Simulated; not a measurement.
**YAu from its elements: all-electron against pseudopotential results**

```yaml
crystal:
  lattice:
    - [3.60457, 0.00000, 0.00000]
    - [0.00000, 3.60457, 0.00000]
    - [0.00000, 0.00000, 3.60457]
  atoms:
    - { symbol: Y, position: [0.50000, 0.50000, 0.50000] }
    - { symbol: Au, position: [0.00000, 0.00000, 0.00000] }
```

The cell comes from a relaxation on PAW files under the same functional, begun from a database entry that needn't be the ground state.

Level of theory: DFT with PBE, scalar-relativistic, in the program; a Γ-centred 12×12×12 k mesh, Fermi–Dirac smearing of 0.05 eV, no spin polarisation. LAPW: all electrons, basis error target 0.5 meV/atom; PAW: frozen-core files, cutoff 420 eV.

The elements are taken as Au fcc, Y hcp, each relaxed on PAW files under the same functional and computed by the same method as the compound; zero-point and thermal terms are left out.

Spin–orbit coupling is left out, which matters for the heavy atoms.

Task: What is the formation energy by LAPW, and how far do the other methods lie from it?

Result: -0.881 eV/atom; PAW +0.3 meV/atom. The compound is bound against these elements; other compounds of the system weren't compared.

Task: Give the LAPW value for one formula unit in kJ/mol.

Result: -0.881 eV/atom × 2 atoms × 96.485 kJ/(mol·eV) = -170.0 kJ/mol, at zero temperature and without zero-point motion.

Run times: of two timed runs behind this (inputs of 2 atoms), the shorter needed 7 s of wall time and the longer 48 s, on one thread of Arm Neoverse V1. Launch command: `dft run input.yaml --threads 1 --pin off --max-ram 2048MiB --backend cpu --events-out ev --progress --plain --runs-dir out`. The hosts were shared with other jobs. The program was a development build.
